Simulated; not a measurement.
Debugging a ranking of structure types by relaxed energy of Gd on several prototypes (Python API).

The cells in order, each with its output:

In [1]:
```python
import dft as az
import numpy as np
import spglib
```

In [2]:
```python
def sc(a_site, a):
    return (
        az.Lattice.cubic(a)
        .space_group(221)
        .atom(a_site, [0, 0, 0])
    )
```

In [3]:
```python
def fcc(first, a):
    return (
        az.Lattice.fcc(a)
        .space_group(225)
        .atom(first, [0, 0, 0])
        .primitive()
    )
```

In [4]:
```python
def bcc(first, a):
    return (
        az.Lattice.bcc(a)
        .space_group(229)
        .atom(first, [0, 0, 0])
        .primitive()
    )
```

In [5]:
```python
def ground_state(name, crystal):
    calc = crystal.calculation()
    calc = calc.functional(az.Functional.PBESOL)
    calc = calc.basis(450)
    calc = calc.kmesh(spacing=0.33)
    calc = calc.occupations("gaussian", width=0.1)
    calc = calc.spin("collinear")
    calc = calc.stress()
    calc = calc.band_table()
    calc = calc.relax(force_tolerance=0.03, max_steps=30, cell=True)
    return calc.run()


def pressure_gpa(outcome):
    return float(np.trace(outcome.report["stress_gpa"]) / 3)
```

In [6]:
```python
def space_group(outcome):
    sites = outcome.report["lattice"]["sites"]
    kinds = sorted({site["symbol"] for site in sites})
    cell = (outcome.lattice.cell_ang, [site["position_frac"] for site in sites], [kinds.index(site["symbol"]) for site in sites])
    return spglib.get_spacegroup(cell, symprec=0.01)
```

In [7]:
```python
# a is a first guess in angstrom
phases = {}
phases["sc"] = sc("Gd", 3.31).moments(Gd=7.0)
phases["fcc"] = fcc("Gd", 5.1).moments(Gd=7.0)
phases["bcc"] = bcc("Gd", 4.05).moments(Gd=7.0)
```

In [8]:
```python
done = {}
for name, crystal in phases.items():
    try:
        done[name] = ground_state(name, crystal)
    except az.NonConvergedError as error:
        print(name, "did not converge:", str(error)[:120])
```
```text
Traceback (most recent call last):
  File "<cell 8>", line 4, in <module>
    done[name] = ground_state(name, crystal)
                 ~~~~~~~~~~~~^^^^^^^^^^^^^^^
  File "<cell 5>", line 5, in ground_state
    calc = calc.kmesh(spacing=0.33)
           ^^^^^^^^^^
AttributeError: 'Calculation' object has no attribute 'kmesh'
```

What is wrong, and how is it mended?

The fault: the chain has no step of that name. Mended:

```diff
--- before
+++ after
@@
     calc = calc.basis(450)
-    calc = calc.kmesh(spacing=0.33)
+    calc = calc.kpoints(spacing=0.33)
     calc = calc.occupations("gaussian", width=0.1)
```

Notebook, run cell by cell (the value of a cell's last expression is shown):

(earlier cells as before)

**Cell 5**
```python
def ground_state(name, crystal):
    calc = crystal.calculation()
    calc = calc.functional(az.Functional.PBESOL)
    calc = calc.basis(450)
    calc = calc.kpoints(spacing=0.33)
    calc = calc.occupations("gaussian", width=0.1)
    calc = calc.spin("collinear")
    calc = calc.stress()
    calc = calc.band_table()
    calc = calc.relax(force_tolerance=0.03, max_steps=30, cell=True)
    return calc.run()


def pressure_gpa(outcome):
    return float(np.trace(outcome.report["stress_gpa"]) / 3)
```

**Cell 6**
```python
def space_group(outcome):
    sites = outcome.report["lattice"]["sites"]
    kinds = sorted({site["symbol"] for site in sites})
    cell = (outcome.lattice.cell_ang, [site["position_frac"] for site in sites], [kinds.index(site["symbol"]) for site in sites])
    return spglib.get_spacegroup(cell, symprec=0.01)
```

**Cell 7**
```python
# a is a first guess in angstrom
phases = {}
phases["sc"] = sc("Gd", 3.31).moments(Gd=7.0)
phases["fcc"] = fcc("Gd", 5.1).moments(Gd=7.0)
phases["bcc"] = bcc("Gd", 4.05).moments(Gd=7.0)
```

**Cell 8**
```python
done = {}
for name, crystal in phases.items():
    try:
        done[name] = ground_state(name, crystal)
    except az.NonConvergedError as error:
        print(name, "did not converge:", str(error)[:120])
```

**Cell 9**
```python
energy = {name: o.report["energy_sigma0_ev"] / len(o.lattice.sites) for name, o in done.items()}
lowest = min(energy.values())
rows = [(name, len(o.lattice.sites), 1000 * (energy[name] - lowest), pressure_gpa(o), space_group(o), abs(o.report["magnetization_mub"]) / len(o.lattice.sites)) for name, o in done.items()]
rows.sort(key=lambda row: row[2])
print("| phase | atoms | dE (meV/atom) | P (GPa) | space group | M (muB/atom) |")
print("| --- | --- | --- | --- | --- | --- |")
for row in rows:
    print(f"| {row[0]} | {row[1]:d} | {row[2]:.1f} | {row[3]:.2f} | {row[4]} | {row[5]:.2f} |")
```
Output:
```text
| phase | atoms | dE (meV/atom) | P (GPa) | space group | M (muB/atom) |
| --- | --- | --- | --- | --- | --- |
| fcc | 1 | 0.0 | -0.01 | Fm-3m (225) | 7.23 |
| bcc | 1 | 59.9 | -0.01 | Im-3m (229) | 7.56 |
| sc | 1 | 601.4 | -0.02 | Pm-3m (221) | 7.72 |
```

Open f shells: without a Hubbard U, without spin-orbit coupling; the state reached hangs on the start and needn't be the lowest. Pressure is positive in compression. The cells are built on prototypes, so most aren't the phase found in nature. Rows bear the name of their start, and a relaxation keeps or raises the symmetry. Differences under about 40 meV an atom lie within the error of mesh and functional. Run time: 33 s on 1 thread of Arm Neoverse V1 (shared host), peak memory 0.38 GiB.

(Lines on the test bed's own set-up are left out of the output.)
